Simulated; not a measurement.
All numbers below come from DFT PBE, scalar-relativistic, plane waves, PAW. All cells share a 420 eV cutoff and Γ-centred k meshes spaced at most about 0.3 Å⁻¹ (about 0.25 or finer for metals, 2π included). No spin polarisation.

Each guess is relaxed in cell and atoms at zero pressure, on a coarse mesh first where it starts far from rest and then on a converged one. The steps can't lower the symmetry of the start, but it can rise. Energies are static (0 K, no zero-point motion).

Two unrelaxed guesses for TiSi4Mo:

A.

```yaml
crystal:
  lattice:
    - [3.35825, 0.00000, 0.00000]
    - [0.00000, 3.35825, 0.00000]
    - [0.00000, 0.00000, 8.24976]
  atoms:
    - { symbol: Ti, position: [0.00000, 0.00000, 0.00000] }
    - { symbol: Si, position: [0.00000, 0.00000, 0.33300] }
    - { symbol: Si, position: [0.50000, 0.50000, 0.83300] }
    - { symbol: Si, position: [0.00000, 0.00000, 0.66700] }
    - { symbol: Si, position: [0.50000, 0.50000, 0.16700] }
    - { symbol: Mo, position: [0.50000, 0.50000, 0.50000] }
```

B.

```yaml
crystal:
  lattice:
    - [3.35825, 0.00000, 0.00000]
    - [0.00000, 3.35825, 0.00000]
    - [0.00000, 0.00000, 8.24976]
  atoms:
    - { symbol: Ti, position: [0.50000, 0.50000, 0.50000] }
    - { symbol: Si, position: [0.00000, 0.00000, 0.33300] }
    - { symbol: Si, position: [0.50000, 0.50000, 0.83300] }
    - { symbol: Si, position: [0.00000, 0.00000, 0.66700] }
    - { symbol: Si, position: [0.50000, 0.50000, 0.16700] }
    - { symbol: Mo, position: [0.00000, 0.00000, 0.00000] }
```

Question: Which guess leads to the lower structure, and by how much?

Answer: Both fall into one structure. A: P4/mmm at 15.5 Å³/atom → P4/mmm at 13.9 Å³/atom; B: P4/mmm at 15.5 Å³/atom → P4/mmm at 13.9 Å³/atom. Conventional cell: a = 3.204 Å, c = 8.121 Å. Ti is surrounded by 10 Si at 2.67–2.73 Å and 4 Ti at 3.20 Å; Si on its first site is surrounded by 5 Si at 2.62–2.66 Å, 4 Mo at 2.63 Å, 1 Ti at 2.73 Å and 4 Si at 3.20 Å; Si on its second site is surrounded by 4 Si at 2.62 Å, 1 Mo at 2.65 Å, 4 Ti at 2.67 Å, 1 Si at 2.81 Å and 4 Si at 3.20 Å; Mo has 10 Si at 2.63–2.65 Å and 4 Mo at 3.20 Å.

```
CELL_PARAMETERS angstrom
3.20438 0.00000 0.00000
0.00000 3.20438 0.00000
0.00000 0.00000 8.12099
ATOMIC_POSITIONS crystal
Ti 0.00000 0.00000 0.00000
Si 0.00000 0.00000 0.33632
Si 0.50000 0.50000 0.82669
Si 0.00000 0.00000 0.66368
Si 0.50000 0.50000 0.17331
Mo 0.50000 0.50000 0.50000
```

Cells without such a test can be saddle points. Shaken at random and relaxed again, the end of A came back.
